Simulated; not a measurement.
# ScAl₂: the change of phonon entropy and phonon heat capacity with temperature

All results are calculated. Harmonic vibrational free energy, entropy and heat capacity at constant volume, per atom, from the force constants of a q mesh, imaginary modes left out; plane waves with PAW datasets, Gamma-centred k mesh.

Structure of every row (space group Fd-3m, No. 227):
```
ScAl2
1.0
      0.0000     3.7948     3.7948
      3.7948     0.0000     3.7948
      3.7948     3.7948     0.0000
Sc Al
2 4
Direct
  0.00000 0.00000 0.00000
  0.25000 0.25000 0.25000
  0.62500 0.62500 0.62500
  0.12500 0.62500 0.62500
  0.62500 0.62500 0.12500
  0.62500 0.12500 0.62500
```

Settings of every row: functional PBE; dispersion none; spin none; wave cutoff 420 eV; k mesh 8x8x8; occupations fermi dirac; smearing width 0.15 eV; pressure 0 GPa; phonon method linear response; q mesh 2x2x2.

Limits: coarse q mesh; metal sensitive to the k mesh; phonon interpolation lacks quadrupole term; the cell comes from a prototype or a list of computed structures and needn't be the stable phase.

| row | temperature (K) | phonon entropy (kB/atom) | phonon heat capacity (kB/atom) | phonon free energy (meV/atom) |
| --- | --- | --- | --- | --- |
| 1 | 200 | 2.049 | 2.39 | 28.4 |
| 2 | 300 | 3.086 | 2.698 | 6.1 |
| 3 | 400 | 3.882 | 2.823 | -24.1 |
| 4 | 500 | ? | ? | ? |
| 5 | 600 | 5.048 | 2.919 | -101.6 |
| 6 | 700 | 5.5 | 2.94 | -147.1 |
| 7 | 800 | 5.893 | 2.954 | -196.2 |
| 8 | 900 | 6.242 | 2.963 | -248.6 |
| 9 | 1000 | 6.554 | 2.97 | -303.7 |

Question: what phonon entropy and phonon heat capacity should row 4 give?

Worked fit of phonon entropy. Entropy rises as the heat capacity times the change of ln T, so take t = ln(T / 300 K). The shown rows have t = -0.4055, 0, 0.2877, 0.6931, 0.8473, 0.9808, 1.0986, 1.204. Least squares give phonon entropy = 3.1018 + 2.68336 × t + 0.16033 × t² kB/atom; a straight line predicts inner rows, each left out in turn, worse (root mean square 0.038 against 0.013 kB/atom). The rows lie off it by 0.009, -0.016, -0.005, 0.009, 0.009, 0.005, -0.001, -0.011 (root mean square 0.0092 kB/atom), a smooth pattern that one more power would take up: the form is only approximate. The slope at t = 0, 2.68 kB/atom, estimates the heat capacity at 300 K. The withheld row has t = 0.5108, so the fit gives 3.1018 + 2.68336 × (0.5108) + 0.16033 × (0.5108)² = 4.514 kB/atom.

The calculation gave 4.519 kB/atom. The fit lies 0.005 kB/atom (0.11 % of the column's range) below it; its largest miss of a shown row is 0.016 kB/atom.

Worked fit of phonon heat capacity. At high temperature a harmonic heat capacity falls short of its limit by a term in 1/T², so take t = (100 K / T)². The shown rows have t = 0.25, 0.11111, 0.0625, 0.02778, 0.02041, 0.01562, 0.01235, 0.01. Least squares give phonon heat capacity = 2.999 − 2.9335 × t + 1.99 × t² kB/atom; a straight line predicts inner rows, each left out in turn, worse (root mean square 0.012 against 0.00053 kB/atom). All shown rows lie on it to the printed digit. The constant, 2.999 kB/atom, is to be held against the harmonic limit of 3 k_B an atom. The withheld row has t = 0.04, so the fit gives 2.999 − 2.9335 × (0.04) + 1.99 × (0.04)² = 2.885 kB/atom.

The calculation gave 2.884 kB/atom. The fit lies 0.001 kB/atom (0.17 % of the column's range) above it, one unit of the last digit.

The other values of row 4: phonon free energy -60.3 meV/atom.

Timing: the PBE phonon run behind this needed 3.7 min of wall time on one thread of Intel Xeon 6975P-C (Granite Rapids), with a peak memory of 1.5 GiB. The command was `dft run input.yaml --threads 1 --pin off --max-ram 2560MiB --backend cpu --events-out ev --progress --plain --runs-dir out`. The host was shared, and the program was a development build.
